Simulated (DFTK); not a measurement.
**GaSb under changes of volume**

One of the cells (28.625 Å³/atom); the others are scaled copies at fixed shape and fractional positions:

```xyz
2
Lattice="0.0000 3.0590 3.0590 3.0590 0.0000 3.0590 3.0590 3.0590 0.0000" Properties=species:S:1:pos:R:3 pbc="T T T"
Sb    4.5885    4.5885    4.5885
Ga    0.0000    0.0000    0.0000
```

```yaml
Program: DFTK 0.8.2
Functional: PBEsol
Potentials_or_basis: dojo.nc.sr.pbesol.v0_4_1.standard.upf (PBEsol)
Cutoff: 1088 eV
k_mesh: 8 × 8 × 8
Occupations: fermi-dirac, width 0.05 eV
Spin: no spin polarisation
```

```tsv
volume (Å³/atom)	energy over the lowest point (meV/atom)	pressure (GPa)	gap on the mesh (eV)
26.907	?	?	?
27.480	7.07	2.1	0.27
28.052	1.53	0.9	0.12
28.625	0.00	-0.2	none
29.197	2.03	-1.1	none
29.770	7.33	-2.0	none
30.342	15.55	-2.7	none
```

Task: What does the run at 26.907 Å³/atom give?

Result: Energy over the lowest point 17.21 meV/atom; pressure 3.5 GPa; gap on the mesh 0.42 eV.

Worked out: A Birch-Murnaghan fit of order 3 (a polynomial in V^(-2/3)) to the other rows has its minimum at 28.58 Å³/atom with B0 = V·E''(V) = 51 GPa and B' = 4.1. It gives 17.03 meV/atom at 26.907 Å³/atom, against the run's 17.21, and -dE/dV = 3.4 GPa, against 3.5.

Energies are extrapolated to zero smearing.

Caveats: spin-orbit coupling is left out, which moves the levels of the heavy elements (some runs).

A mesh can miss the band edges.

A gap of «none» marks a metal or a gap under the smearing width.

Time and hardware: 7 timed runs behind this (PBEsol single point; inputs of 2 atoms) took 63 to 97 s of wall time each (median 87 s), on one thread of AMD EPYC 9R45 (Zen 5). Launch command: `julia --threads=1 run.jl`. The hosts were shared, so the times are rough.
